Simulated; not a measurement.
Calculated ¹⁴N nuclear quadrupole resonance for NbN under strain

Cell: a structure deposited in the COD, relaxed with PBE at fixed cell and then changed (z stretched by 2 %, ions relaxed).

```
Nb N
1.0
     2.96700    0.00000    0.00000
    -1.48350    2.56950    0.00000
     0.00000    0.00000    5.64876
Nb N
2 2
Cartesian
  0.0000 1.7130 1.4122
  1.4835 0.8565 4.2366
  0.0000 0.0000 0.0000
  0.0000 0.0000 2.8244
```

Atom numbers follow the list; atoms alike are taken as one site, whose name carries the number of the first.

Level of theory: DFT, PBE, plane waves and PAW, scalar-relativistic, collinear spin, 420 eV cutoff, Γ-centred 18×18×9 k-points, Fermi–Dirac smearing 0.05 eV. Start moments as typed (μB): 2 on each Nb, none on the rest.

¹⁴N: I = 1, Q = 20.44 mb (year-2017 value). Static lattice, zero field.

**Question.** At which frequencies do the ¹⁴N NQR lines lie?

**Answer.** For I = 1 the lines are ν± = (3/4)|C_Q|(1 ± η/3) and ν₀ = |C_Q|η/2.

```
site  atoms  V_zz (10²¹ V/m²)  C_Q (MHz)     η  line frequencies (MHz)
   N   3, 4             -0.51     -0.250  0.00                   0.188
```

An axis of threefold or higher order runs through N, so V_zz lies along it and η is zero.

With no gap above 0.1 eV, as in a metal, the gradients can converge slowly in k. Without spin–orbit coupling (the program notes it for Nb) the gradients can shift by some per cent, and by up to a factor of two, as the program warns. The start moments die out, and the run ends without spin.

The relaxation (1 step) took 19 s of wall time (19 s of CPU time) and 0.67 GiB at its peak, on 1 thread of AMD EPYC 9R14 (Zen 4) (x86_64; 16 cores open to the job, memory cap 3.0 GiB, no GPU), a shared host with a load of 0.5 a core.
